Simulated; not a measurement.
Input file:

```yaml
crystal:
  lattice:
    - [21.8, 0.0, 0.0]
    - [0.0, 10.1, 0.0]
    - [0.0, 0.0, 4.6766294897]
  atoms:
    - { symbol: In, position: [0.3445184398, 0.4621100961, 0.5] }
    - { symbol: In, position: [0.5303019233, 0.4621100961, 0.0] }
    - { symbol: In, position: [0.7160854069, 0.4621100961, 0.5], spin: -1.0 }
    - { symbol: Sb, position: [0.2825906119, 0.5378899039, 0.0], spin: 1.0 }
    - { symbol: Sb, position: [0.4683740955, 0.5378899039, 0.5] }
    - { symbol: Sb, position: [0.6541575791, 0.5378899039, 0.0] }
    - { symbol: H, position: [0.7928763149, 0.5090938225, 0.5] }
    - { symbol: H, position: [0.2071236851, 0.4917162417, 0.0] }
basis:
  ecutwfc: 420
kpoints:
  mp_grid: { grid: [1, 1, 12] }
hamiltonian:
  xc: pbe
scf:
  occupations: { method: gaussian, width: 0.05 }
output:
  forces: true
  stress: true
  eigenvalues: true
  populations: true
  write_density: true
  write_potential: true
  elf: true
  volumetric_format: npy
magnetization:
  spin_polarized: true
relax:
  adjacent_minimum: "off"
  f_tol: 0.02
  max_steps: 45
  cell: { fix: [a, b, alpha, beta, gamma], stress_tol: 0.03 }
```

Launched with
```bash
dft run input.yaml --threads 4 --pin off --max-ram 11264MiB --backend cpu --events-out ev --progress --plain --runs-dir out
```

These are results of DFT PBE, scalar-relativistic, plane waves, PAW, not measurements.

From the run's log, abridged (iterations and final results):

```
SCF iter   1: F=—  HF=-36276.970892 eV  |F-HF|=—  |Δ(HF+E_count)|=         —  Δρ=1.50e-2 (↑1.39e-2 ↓1.50e-2) dr2=4.22e0  dr2_m=1.34e0  M=0.000 μB ∫|m|=0.187 μB  β_m=0.30  ethr=3.10e-3  ⟨swp⟩=11.1  Hψ=3685  notcnv=0
spin=Collinear: Resta preconditioning applied to the charge; magnetization (m = ρ↑ − ρ↓) channel mixes plain (no charge-response kernel on spin).
SCF iter   2: F=—  HF=-36276.177464 eV  |F-HF|=—  |Δ(HF+E_count)|=   7.93e-1  Δρ=9.71e-3 (↑9.66e-3 ↓9.71e-3) dr2=1.15e0  dr2_m=6.66e-1  M=0.000 μB ∫|m|=0.153 μB  β_m=0.30  ethr=3.10e-3  ⟨swp⟩=3.0  Hψ=1104  notcnv=0  defer=61
SCF iter   3: F=—  HF=-36275.964055 eV  |F-HF|=—  |Δ(HF+E_count)|=   2.13e-1  Δρ=6.38e-3 (↑6.38e-3 ↓6.14e-3) dr2=1.73e-1  dr2_m=3.32e-1  M=0.000 μB ∫|m|=0.123 μB  β_m=0.30  ethr=1.34e-3  ⟨swp⟩=2.8  Hψ=938  notcnv=0  defer=61
SCF iter   4: F=—  HF=-36275.971745 eV  |F-HF|=—  |Δ(HF+E_count)|=   7.69e-3  Δρ=4.32e-3 (↑4.32e-3 ↓4.21e-3) dr2=2.45e-2  dr2_m=1.66e-1  M=0.000 μB ∫|m|=0.096 μB  β_m=0.30  ethr=2.01e-4  ⟨swp⟩=2.9  Hψ=1034  notcnv=0  defer=61
SCF iter   5: F=—  HF=-36275.987084 eV  |F-HF|=—  |Δ(HF+E_count)|=   1.53e-2  Δρ=2.99e-3 (↑2.98e-3 ↓2.99e-3) dr2=4.68e-3  dr2_m=8.28e-2  M=0.000 μB ∫|m|=0.077 μB  β_m=0.30  ethr=2.85e-5  ⟨swp⟩=1.9  Hψ=837  notcnv=0  defer=61
SCF iter   6: F=—  HF=-36275.995730 eV  |F-HF|=—  |Δ(HF+E_count)|=   8.65e-3  Δρ=2.12e-3 (↑2.08e-3 ↓2.12e-3) dr2=6.64e-4  dr2_m=4.14e-2  M=0.000 μB ∫|m|=0.061 μB  β_m=0.30  ethr=5.44e-6  ⟨swp⟩=2.4  Hψ=997  notcnv=0  defer=61
Mixer restart at iter 6: flushing history
spin-set hold released at iteration 6 (site moments contracting): the magnetisation degrees of freedom join the quasi-Newton model from the next iteration; the mixer history was flushed
SCF iter   7: F=—  HF=-36275.999850 eV  |F-HF|=—  |Δ(HF+E_count)|=   4.12e-3  Δρ=1.50e-3 (↑1.47e-3 ↓1.50e-3) dr2=2.98e-4  dr2_m=2.06e-2  M=0.000 μB ∫|m|=0.048 μB  β_m=0.65  ethr=7.72e-7  ⟨swp⟩=2.0  Hψ=850  notcnv=0  defer=61
SCF iter   8: F=—  HF=-36276.004383 eV  |F-HF|=—  |Δ(HF+E_count)|=   4.53e-3  Δρ=5.12e-5 (↑5.12e-5 ↓3.80e-5) dr2=2.88e-4  dr2_m=1.15e-5  M=0.000 μB ∫|m|=0.012 μB  β_m=0.54  ethr=3.47e-7  ⟨swp⟩=3.0  Hψ=1291  notcnv=0  defer=61
SCF iter   9: F=—  HF=-36276.004355 eV  |F-HF|=—  |Δ(HF+E_count)|=   2.78e-5  Δρ=3.47e-5 (↑2.89e-5 ↓3.47e-5) dr2=7.87e-5  dr2_m=7.61e-6  M=0.000 μB ∫|m|=0.010 μB  β_m=0.46  ethr=3.35e-7  ⟨swp⟩=2.4  Hψ=853  notcnv=0  defer=59
SCF iter  10: F=—  HF=-36276.004421 eV  |F-HF|=—  |Δ(HF+E_count)|=   6.56e-5  Δρ=2.28e-5 (↑1.93e-5 ↓2.28e-5) dr2=6.45e-6  dr2_m=3.97e-6  M=0.000 μB ∫|m|=0.007 μB  β_m=0.67  ethr=9.15e-8  ⟨swp⟩=1.9  Hψ=800  notcnv=0  defer=59
SCF iter  11: F=—  HF=-36276.004433 eV  |F-HF|=—  |Δ(HF+E_count)|=   1.19e-5  Δρ=1.26e-5 (↑1.26e-5 ↓9.72e-6) dr2=5.15e-6  dr2_m=9.48e-7  M=0.000 μB ∫|m|=0.004 μB  β_m=0.61  ethr=7.50e-9  ⟨swp⟩=2.9  Hψ=1322  notcnv=0  defer=59
SCF iter  12: F=—  HF=-36276.004435 eV  |F-HF|=—  |Δ(HF+E_count)|=   2.46e-6  Δρ=3.57e-6 (↑3.15e-6 ↓3.57e-6) dr2=2.47e-7  dr2_m=8.84e-8  M=0.000 μB ∫|m|=0.001 μB  β_m=0.56  ethr=5.99e-9  ⟨swp⟩=3.1  Hψ=1389  notcnv=0  defer=59
SCF iter  13: F=—  HF=-36276.004435 eV  |F-HF|=—  |Δ(HF+E_count)|=   2.39e-7  Δρ=1.35e-6 (↑1.29e-6 ↓1.35e-6) dr2=8.33e-9  dr2_m=1.49e-8  M=0.000 μB ∫|m|=0.000 μB  β_m=0.69  ethr=1.16e-10  ⟨swp⟩=23.4  Hψ=6449  notcnv=0
SCF iter  14: F=—  HF=-36276.004435 eV  |F-HF|=—  |Δ(HF+E_count)|=   5.50e-8  Δρ=3.91e-7 (↑3.91e-7 ↓3.57e-7) dr2=5.95e-9  dr2_m=9.88e-10  M=0.000 μB ∫|m|=0.000 μB  β_m=0.62  ethr=9.69e-12  ⟨swp⟩=9.0  Hψ=4461  notcnv=0
SCF iter  15: F=—  HF=-36276.004435 eV  |F-HF|=—  |Δ(HF+E_count)|=   2.82e-9  Δρ=1.66e-7 (↑1.66e-7 ↓1.64e-7) dr2=2.81e-9  dr2_m=1.66e-10  M=0.000 μB ∫|m|=0.000 μB  β_m=0.53  ethr=6.92e-12  ⟨swp⟩=8.0  Hψ=4088  notcnv=0
SCF iter  16: F=-36276.004435 eV  HF=-36276.004435 eV  |F-HF|=8.00e-11  |Δ(HF+E_count)|=  5.09e-11  Δρ=9.59e-8 (↑9.59e-8 ↓9.24e-8) dr2=1.50e-10  dr2_m=7.02e-11  M=0.000 μB ∫|m|=0.000 μB  ethr=3.27e-12  ⟨swp⟩=7.1  Hψ=3713  notcnv=0
WARN: the starting moments were not kept: the SCF closed with an absolute magnetisation of 2.9e-5 μB, where they sum to 2 μB in size (2 sites). That is at most 0.1 of that sum. Measured as dr2_m measures the in/out step, that magnetisation stands 2.3e-11 eV from none, at or under the dr2_threshold of 1.0e-7 eV: it is no larger than a step whose dr2_m would equal this threshold. The system may hold no moment; this SCF shows only that its start led to no more than that. To try another start: raise the starting moments (crystal.atoms[].spin, magnetization.per_species, magnetization.initial_magnetization, or on a non-collinear deck that types none of these the spinor_matrix: blocks that start it ...
SCF 1 converged in 16 iterations: F = -36276.004435 eV  dr2 = 1.50e-10
relax step   1: F+E_penalty+E_count = -36276.00443533 eV  Δ(F+E_penalty+E_count) = +0.000e0 eV  max|allowed force component| = 5.376e-1 eV/Å  Δτ_max = 0.0000 Å  P = -0.037 GPa  Ω = 1029.700 Å³  fix = [a, b, alpha, beta, gamma]  reactions: a -0.056, b +0.021 GPa; gamma -0.049 GPa/rad (16 SCF iters, dr2 threshold 1.00e-7 eV, accepted)
Crystal: 8 atoms, lattice volume = 1029.134 Å³
Initial density: handed on by an earlier stage of this run
Starting moments: Σ|m| = 2 μB on 2 of 8 sites; this step starts from the density that it was given
Initial wavefunctions: those handed on with the density
SCF iter   1: F=—  HF=-36276.103620 eV  |F-HF|=—  |Δ(HF+E_count)|=         —  Δρ=4.91e-3 (↑4.91e-3 ↓4.55e-3) dr2=1.31e-1  dr2_m=1.82e-1  M=0.000 μB ∫|m|=0.082 μB  β_m=0.30  ethr=1.51e-4  ⟨swp⟩=3.3  Hψ=3650  notcnv=0
spin=Collinear: Resta preconditioning applied to the charge; magnetization (m = ρ↑ − ρ↓) channel mixes plain (no charge-response kernel on spin).
SCF iter   2: F=—  HF=-36276.127390 eV  |F-HF|=—  |Δ(HF+E_count)|=   2.38e-2  Δρ=3.41e-3 (↑3.41e-3 ↓3.31e-3) dr2=4.66e-2  dr2_m=9.25e-2  M=0.000 μB ∫|m|=0.064 μB  β_m=0.54  ethr=1.51e-4  ⟨swp⟩=3.9  Hψ=979  notcnv=0
SCF iter   3: F=—  HF=-36276.186963 eV  |F-HF|=—  |Δ(HF+E_count)|=   5.96e-2  Δρ=9.97e-4 (↑9.89e-4 ↓9.97e-4) dr2=1.29e-1  dr2_m=6.24e-3  M=0.000 μB ∫|m|=0.025 μB  β_m=0.44  ethr=5.41e-5  ⟨swp⟩=3.3  Hψ=1450  notcnv=0  defer=56
SCF iter   4: F=—  HF=-36276.166387 eV  |F-HF|=—  |Δ(HF+E_count)|=   2.06e-2  Δρ=2.23e-4 (↑1.65e-4 ↓2.23e-4) dr2=7.19e-4  dr2_m=2.79e-4  M=0.000 μB ∫|m|=0.013 μB  β_m=0.49  ethr=5.41e-5  ⟨swp⟩=3.5  Hψ=961  notcnv=0  defer=60
SCF iter   5: F=—  HF=-36276.166574 eV  |F-HF|=—  |Δ(HF+E_count)|=   1.87e-4  Δρ=8.18e-5 (↑6.65e-5 ↓8.18e-5) dr2=2.76e-4  dr2_m=3.53e-5  M=0.000 μB ∫|m|=0.007 μB  β_m=0.48  ethr=8.36e-7  ⟨swp⟩=2.0  Hψ=1339  notcnv=0  defer=60
SCF iter   6: F=—  HF=-36276.166576 eV  |F-HF|=—  |Δ(HF+E_count)|=   2.39e-6  Δρ=3.75e-5 (↑3.48e-5 ↓3.75e-5) dr2=8.04e-5  dr2_m=8.04e-6  M=0.000 μB ∫|m|=0.004 μB  β_m=0.46  ethr=3.21e-7  ⟨swp⟩=2.0  Hψ=788  notcnv=0  defer=60
SCF iter   7: F=—  HF=-36276.166576 eV  |F-HF|=—  |Δ(HF+E_count)|=   5.15e-8  Δρ=1.76e-5 (↑1.72e-5 ↓1.76e-5) dr2=4.53e-6  dr2_m=2.25e-6  M=0.000 μB ∫|m|=0.003 μB  β_m=0.49  ethr=9.34e-8  ⟨swp⟩=2.0  Hψ=791  notcnv=0  defer=60
   ...
SCF iter   6: F=—  HF=-36276.858401 eV  |F-HF|=—  |Δ(HF+E_count)|=   4.17e-6  Δρ=4.66e-5 (↑4.52e-5 ↓4.66e-5) dr2=2.55e-5  dr2_m=1.33e-5  M=0.000 μB ∫|m|=0.004 μB  β_m=0.51  ethr=7.00e-7  ⟨swp⟩=2.0  Hψ=854  notcnv=0
SCF iter   7: F=—  HF=-36276.858419 eV  |F-HF|=—  |Δ(HF+E_count)|=   1.82e-5  Δρ=1.68e-5 (↑1.68e-5 ↓1.60e-5) dr2=6.95e-6  dr2_m=1.75e-6  M=0.000 μB ∫|m|=0.002 μB  β_m=0.51  ethr=2.97e-8  ⟨swp⟩=2.0  Hψ=1142  notcnv=0
SCF iter   8: F=-36276.858422 eV  HF=-36276.858422 eV  |F-HF|=8.67e-8  |Δ(HF+E_count)|=   2.91e-6  Δρ=5.80e-6 (↑5.79e-6 ↓5.80e-6) dr2=7.99e-7  dr2_m=2.43e-7  M=0.000 μB ∫|m|=0.001 μB  β_m=0.51  ethr=9.30e-10  ⟨swp⟩=17.4  Hψ=6511  notcnv=0
SCF iter   9: F=-36276.858422 eV  HF=-36276.858422 eV  |F-HF|=7.87e-8  |Δ(HF+E_count)|=   5.41e-7  Δρ=2.66e-6 (↑2.66e-6 ↓2.58e-6) dr2=9.83e-8  dr2_m=5.29e-8  M=0.000 μB ∫|m|=0.000 μB  β_m=0.54  ethr=9.29e-10  ⟨swp⟩=9.9  Hψ=5180  notcnv=0
SCF iter  10: F=-36276.858423 eV  HF=-36276.858423 eV  |F-HF|=7.39e-9  |Δ(HF+E_count)|=   1.50e-7  Δρ=1.10e-6 (↑1.10e-6 ↓1.02e-6) dr2=2.14e-8  dr2_m=8.79e-9  M=0.000 μB ∫|m|=0.000 μB  β_m=0.53  ethr=1.14e-10  ⟨swp⟩=7.7  Hψ=4816  notcnv=0
SCF iter  11: F=-36276.858423 eV  HF=-36276.858423 eV  |F-HF|=3.73e-9  |Δ(HF+E_count)|=   2.30e-8  Δρ=4.73e-7 (↑4.43e-7 ↓4.73e-7) dr2=1.34e-9  dr2_m=1.73e-9  M=0.000 μB ∫|m|=0.000 μB  β_m=0.56  ethr=2.49e-11  ⟨swp⟩=7.0  Hψ=4556  notcnv=0
SCF iter  12: F=-36276.858423 eV  HF=-36276.858423 eV  |F-HF|=6.55e-10  |Δ(HF+E_count)|=   5.29e-9  Δρ=1.94e-7 (↑1.88e-7 ↓1.94e-7) dr2=1.52e-10  dr2_m=3.11e-10  M=0.000 μB ∫|m|=0.000 μB  ethr=1.56e-12  ⟨swp⟩=5.3  Hψ=4199  notcnv=0
the starting moments were not kept: the SCF closed with an absolute magnetisation of 4.1e-5 μB, where they sum to 2 μB in size (2 sites). That is at most 0.1 of that sum. Measured as dr2_m measures the in/out step, that magnetisation stands 6.6e-11 eV from none, at or under the dr2_threshold of 8.0e-7 eV: it is no larger than a step whose dr2_m would equal this threshold.
SCF 44 converged in 12 iterations: F = -36276.858423 eV  dr2 = 1.52e-10
relax step  44: F+E_penalty+E_count = -36276.85842255 eV  Δ(F+E_penalty+E_count) = +1.299e-1 eV  max|allowed force component| = 9.736e-1 eV/Å  Δτ_max = 0.1970 Å  P = +0.133 GPa  Ω = 1009.112 Å³  energy of the carried Pulay correction = +1.300e-3 eV  fix = [a, b, alpha, beta, gamma]  (12 SCF iters, dr2 threshold 8.00e-7 eV, rejected (line search))
Crystal: 8 atoms, lattice volume = 1008.691 Å³
SCF iter   1: F=—  HF=-36276.904631 eV  |F-HF|=—  |Δ(HF+E_count)|=         —  Δρ=5.40e-3 (↑5.40e-3 ↓5.02e-3) dr2=1.60e-1  dr2_m=2.00e-1  M=0.000 μB ∫|m|=0.080 μB  β_m=0.30  ethr=1.85e-4  ⟨swp⟩=3.6  Hψ=3812  notcnv=0
spin=Collinear: Resta preconditioning applied to the charge; magnetization (m = ρ↑ − ρ↓) channel mixes plain (no charge-response kernel on spin).
SCF iter   2: F=—  HF=-36276.932677 eV  |F-HF|=—  |Δ(HF+E_count)|=   2.80e-2  Δρ=3.79e-3 (↑3.79e-3 ↓3.57e-3) dr2=6.39e-2  dr2_m=1.02e-1  M=0.000 μB ∫|m|=0.063 μB  β_m=0.59  ethr=1.85e-4  ⟨swp⟩=3.6  Hψ=925  notcnv=0
SCF iter   3: F=—  HF=-36276.996427 eV  |F-HF|=—  |Δ(HF+E_count)|=   6.38e-2  Δρ=7.83e-4 (↑7.15e-4 ↓7.83e-4) dr2=1.22e-1  dr2_m=2.40e-3  M=0.000 μB ∫|m|=0.017 μB  β_m=0.46  ethr=7.43e-5  ⟨swp⟩=4.4  Hψ=1655  notcnv=0
SCF iter   4: F=—  HF=-36276.978308 eV  |F-HF|=—  |Δ(HF+E_count)|=   1.81e-2  Δρ=2.78e-4 (↑2.67e-4 ↓2.78e-4) dr2=7.08e-3  dr2_m=4.00e-4  M=0.000 μB ∫|m|=0.011 μB  β_m=0.42  ethr=7.43e-5  ⟨swp⟩=4.0  Hψ=1098  notcnv=0  defer=22
SCF iter   5: F=—  HF=-36276.977527 eV  |F-HF|=—  |Δ(HF+E_count)|=   7.80e-4  Δρ=1.17e-4 (↑1.06e-4 ↓1.17e-4) dr2=2.69e-4  dr2_m=7.76e-5  M=0.000 μB ∫|m|=0.008 μB  β_m=0.46  ethr=8.23e-6  ⟨swp⟩=1.4  Hψ=826  notcnv=0  defer=22
SCF iter   6: F=—  HF=-36276.977555 eV  |F-HF|=—  |Δ(HF+E_count)|=   2.82e-5  Δρ=4.26e-5 (↑4.02e-5 ↓4.26e-5) dr2=2.36e-5  dr2_m=1.05e-5  M=0.000 μB ∫|m|=0.004 μB  β_m=0.53  ethr=3.13e-7  ⟨swp⟩=2.0  Hψ=1077  notcnv=0  defer=22
SCF iter   7: F=—  HF=-36276.977570 eV  |F-HF|=—  |Δ(HF+E_count)|=   1.48e-5  Δρ=1.58e-5 (↑1.58e-5 ↓1.44e-5) dr2=1.02e-5  dr2_m=1.44e-6  M=0.000 μB ∫|m|=0.002 μB  β_m=0.51  ethr=2.75e-8  ⟨swp⟩=2.3  Hψ=1117  notcnv=0  defer=22
SCF iter   8: F=—  HF=-36276.977570 eV  |F-HF|=—  |Δ(HF+E_count)|=   6.66e-9  Δρ=7.01e-6 (↑7.01e-6 ↓6.40e-6) dr2=8.68e-7  dr2_m=3.29e-7  M=0.000 μB ∫|m|=0.001 μB  β_m=0.53  ethr=1.18e-8  ⟨swp⟩=2.0  Hψ=1063  notcnv=0  defer=22
SCF iter   9: F=—  HF=-36276.977628 eV  |F-HF|=—  |Δ(HF+E_count)|=   5.76e-5  Δρ=3.05e-6 (↑3.05e-6 ↓2.96e-6) dr2=1.64e-7  dr2_m=7.21e-8  M=0.000 μB ∫|m|=0.001 μB  β_m=0.53  ethr=1.01e-9  ⟨swp⟩=2.1  Hψ=1114  notcnv=0  defer=22
SCF iter  10: F=—  HF=-36276.977628 eV  |F-HF|=—  |Δ(HF+E_count)|=   1.72e-7  Δρ=1.38e-6 (↑1.25e-6 ↓1.38e-6) dr2=1.16e-8  dr2_m=1.46e-8  M=0.000 μB ∫|m|=0.000 μB  β_m=0.58  ethr=1.91e-10  ⟨swp⟩=2.2  Hψ=1088  notcnv=0  defer=22
SCF iter  11: F=—  HF=-36276.977628 eV  |F-HF|=—  |Δ(HF+E_count)|=   3.95e-8  Δρ=5.41e-7 (↑4.95e-7 ↓5.41e-7) dr2=1.20e-9  dr2_m=2.28e-9  M=0.000 μB ∫|m|=0.000 μB  β_m=0.65  ethr=1.35e-11  ⟨swp⟩=3.5  Hψ=1475  notcnv=0  defer=22
SCF iter  12: F=—  HF=-36276.977628 eV  |F-HF|=—  |Δ(HF+E_count)|=   6.10e-9  Δρ=1.84e-7 (↑1.81e-7 ↓1.84e-7) dr2=1.24e-9  dr2_m=2.51e-10  M=0.000 μB ∫|m|=0.000 μB  β_m=0.61  ethr=1.40e-12  ⟨swp⟩=3.0  Hψ=1405  notcnv=0  defer=22
SCF iter  13: F=—  HF=-36276.977628 eV  |F-HF|=—  |Δ(HF+E_count)|=  5.31e-10  Δρ=9.81e-8 (↑9.81e-8 ↓6.45e-8) dr2=1.19e-9  dr2_m=3.66e-11  M=0.000 μB ∫|m|=0.000 μB  β_m=0.48  ethr=1.40e-12  ⟨swp⟩=2.5  Hψ=1152  notcnv=0  defer=22
SCF iter  14: F=—  HF=-36276.977628 eV  |F-HF|=—  |Δ(HF+E_count)|=  1.09e-10  Δρ=5.82e-8 (↑4.60e-8 ↓5.82e-8) dr2=1.30e-10  dr2_m=2.11e-11  M=0.000 μB ∫|m|=0.000 μB  β_m=0.43  ethr=1.38e-12  ⟨swp⟩=2.0  Hψ=745  notcnv=0  defer=22
SCF iter  15: F=-36276.977628 eV  HF=-36276.977628 eV  |F-HF|=0.00e0  |Δ(HF+E_count)|=  2.18e-11  Δρ=3.08e-8 (↑3.08e-8 ↓2.80e-8) dr2=5.92e-12  dr2_m=7.04e-12  M=0.000 μB ∫|m|=0.000 μB  β_m=0.51  ethr=1.00e-12  ⟨swp⟩=15.6  Hψ=4089  notcnv=0
SCF iter  16: F=-36276.977628 eV  HF=-36276.977628 eV  |F-HF|=1.46e-11  |Δ(HF+E_count)|=  1.46e-11  Δρ=1.24e-8 (↑1.24e-8 ↓1.23e-8) dr2=2.10e-12  dr2_m=1.17e-12  M=0.000 μB ∫|m|=0.000 μB  β_m=0.55  ethr=1.00e-12  ⟨swp⟩=5.0  Hψ=2863  notcnv=0
SCF iter  17: F=-36276.977628 eV  HF=-36276.977628 eV  |F-HF|=1.46e-11  |Δ(HF+E_count)|=  1.46e-11  Δρ=4.89e-9 (↑4.89e-9 ↓4.80e-9) dr2=1.17e-12  dr2_m=1.55e-13  M=0.000 μB ∫|m|=0.000 μB  ethr=1.00e-12  ⟨swp⟩=4.4  Hψ=2650  notcnv=0
the starting moments were not kept: the SCF closed with an absolute magnetisation of 1.1e-6 μB, where they sum to 2 μB in size (2 sites). That is at most 0.1 of that sum. Measured as dr2_m measures the in/out step, that magnetisation stands 3.5e-14 eV from none, at or under the dr2_threshold of 2.9e-11 eV: it is no larger than a step whose dr2_m would equal this threshold.
SCF 45 converged in 17 iterations: F = -36276.977628 eV  dr2 = 1.17e-12
relax step  45: F+E_penalty+E_count = -36276.97762787 eV  Δ(F+E_penalty+E_count) = +1.072e-2 eV  max|allowed force component| = 3.005e-1 eV/Å  Δτ_max = 0.0963 Å  P = +0.010 GPa  Ω = 1008.691 Å³  energy of the carried Pulay correction = +1.327e-3 eV  fix = [a, b, alpha, beta, gamma]  (17 SCF iters, rejected (line search))
Step failed. What follows is not a result of the run: it is the report of the last solve that finished, which converged after 17 SCF iterations.
Magnetization: 0.0000 μB (43.0000 up, 43.0000 down)
Absolute magnetization: 0.0000 μB (∫|ρ↑−ρ↓|, with the PAW one-centre terms)
Spin contamination: 0.0000 ħ² per cell (⟨S²⟩ above its minimum at these occupations)
Per-site moments (μB) at R_I (Å): [(2.06433603e-9, 0.85483720), (-7.36406456e-9, 1.16418610), (-1.02910478e-9, 0.77700048), (-5.64301122e-9, 0.71174703), (-2.90406210e-8, 1.16418610), (8.01466015e-8, 1.16750802), (-4.68087855e-8, 0.77700048), (6.55296927e-8, 0.71174703)]
Free energy (F): -36276.977628 eV
Harris-Foulkes:  -36276.977628 eV  (|F-HF|=1.46e-11)
Internal energy: -36276.977628 eV  (E = F + TS)
E sigma→0 (E₀):  -36276.977628 eV
Fermi energy:    -1.770887 eV
--- Per-component energies (eV) ---
  E_band       = -1569.348342
  E_kinetic    = 1369.755423
  E_local      = -38941.371455  (includes V_loc(G=0)·N_el)
  E_nonlocal   = 2189.757860
  E_hartree    = 18404.179279
  E_xc         = -1075.107901
  E_vxc        = -603.745384  (∫ρ·V_xc dr)
  E_paw        = -26189.856535  (= ΣΔE_a)
  E_vpaw       = -2392.101373  (= ΣTr[D̂ρ^β])
  E_aug_tail   = -0.002049  (compensation charges beyond the density's cutoff)
  E_ewald      = 7965.667749
  E_smearing   =  0.000000  (= −TS)
--- Forces (eV/Å), atoms counted from 1 ---
  atom   1  In     0.15374346     0.20719557     0.00000000
  atom   2  In    -0.08109585     0.01950196     0.00000000
  atom   3  In    -0.30045582    -0.09055753     0.00000000
  atom   4  Sb    -0.03910520    -0.09561121     0.00000000
  atom   5  Sb    -0.00306911     0.04525099     0.00000000
  atom   6  Sb     0.02505653    -0.07835221     0.00000000
  atom   7  H      0.26833844     0.04637096     0.00000000
  atom   8  H     -0.02341264    -0.05379847     0.00000000
--- Stress (GPa, compression-positive) ---
       -0.100776      -0.061444       0.000000
       -0.061444       0.011228       0.000000
        0.000000       0.000000       0.090250
  P = ⅓ Tr σ = 0.0002 GPa (0.002 kbar)
--- Band table (eV; the first three rows and the last of 14) ---
  k-point 0 ↑: bands = ["-30.6404", "-30.6398", "-30.5915", "-30.5749", "-30.5633", "-30.2999", "-30.2919", "-30.2794", "-30.2561", "-30.2498", "-30.1831", "-30.1570", "-30.1178", "-30.1057", "-30.0821", "-16.9832", "-16.9093", "-16.8922", "-16.8829", "-16.8338", "-16.6885", "-16.6120", "-16.5872", "-16.5431", "-16.5339", "-16.3806", "-16.3258", "-16.2888", "-16.2559", "-16.2484", "-11.8374", "-11.3477", "-10.8945", "-7.9637", "-6.4416", "-5.7629", "-4.9356", "-3.9477", "-3.5533", "-3.0403", "-2.8945", "-2.7273", "-2.3090", "-1.2328", "-0.9720", "-0.5928", "0.0504", "0.8541", "1.1640", "1.3388", "1.5393", "1.8672", "2.0204"]
  k-point 1 ↑: bands = ["-30.6405", "-30.6396", "-30.5915", "-30.5749", "-30.5633", "-30.2998", "-30.2919", "-30.2794", "-30.2561", "-30.2498", "-30.1831", "-30.1570", "-30.1177", "-30.1058", "-30.0820", "-16.9824", "-16.9102", "-16.8901", "-16.8826", "-16.8357", "-16.6867", "-16.6118", "-16.5887", "-16.5451", "-16.5335", "-16.3796", "-16.3255", "-16.2912", "-16.2552", "-16.2479", "-11.7969", "-11.3150", "-10.8649", "-7.9720", "-6.4557", "-5.7945", "-4.9815", "-3.9930", "-3.7580", "-3.1863", "-3.0345", "-2.8033", "-2.5087", "-0.8855", "-0.8431", "-0.3590", "0.2252", "0.8616", "1.1853", "1.4058", "1.5890", "1.7564", "2.0772"]
  k-point 2 ↑: bands = ["-30.6406", "-30.6393", "-30.5916", "-30.5749", "-30.5632", "-30.2995", "-30.2921", "-30.2795", "-30.2560", "-30.2498", "-30.1828", "-30.1571", "-30.1177", "-30.1059", "-30.0819", "-16.9802", "-16.9123", "-16.8855", "-16.8812", "-16.8402", "-16.6820", "-16.6113", "-16.5925", "-16.5522", "-16.5308", "-16.3770", "-16.3247", "-16.2973", "-16.2555", "-16.2449", "-11.6778", "-11.2213", "-10.7829", "-8.0064", "-6.5176", "-5.9472", "-5.1171", "-4.2501", "-3.8672", "-3.6248", "-3.3958", "-2.8156", "-2.6592", "-0.7705", "-0.4831", "0.1052", "0.4681", "0.8022", "1.1227", "1.5642", "1.8492", "1.9735", "2.0652"]
  k-point 6 ↓: bands = ["-30.6411", "-30.6379", "-30.5919", "-30.5748", "-30.5631", "-30.2981", "-30.2925", "-30.2798", "-30.2558", "-30.2498", "-30.1819", "-30.1575", "-30.1173", "-30.1063", "-30.0815", "-16.9720", "-16.9214", "-16.8814", "-16.8712", "-16.8435", "-16.6641", "-16.6081", "-16.6047", "-16.5889", "-16.5175", "-16.3662", "-16.3274", "-16.3153", "-16.2622", "-16.2286", "-10.8647", "-10.7232", "-10.5909", "-8.3945", "-7.2446", "-7.1139", "-5.2838", "-5.0072", "-3.9969", "-3.5891", "-3.5053", "-3.4281", "-2.9204", "-1.1993", "-0.5377", "-0.2287", "-0.0233", "0.6702", "1.4396", "1.5196", "1.9733", "2.4890", "2.8771"]
End of that report.
Error: variable-cell relaxation did not converge after 45 steps: max|allowed force component| = 1.38e-1 eV/Å (threshold 2.0e-2), largest principal stress residual = 2.14e-2 GPa on the free part of the cell (threshold 3.0e-2). Raise `relax.max_steps` over both its present limit and 45, loosen the thresholds, or start from a cell closer to the target (`relax.cell.p_target` or `relax.cell.sigma_target`). Where this run's directory can be resumed (`checkpoint.write`), a resume goes on for up to `relax.max_steps` more
```

No converged result was reached.

The run took 27 min on 4 threads of Intel(R) Xeon(R) Platinum 8259CL CPU @ 2.50GHz (Skylake/Cascade Lake), with other jobs on the host, peak memory 2.3 GiB.

Spin-orbit coupling is left out, which matters for the bands of heavy elements.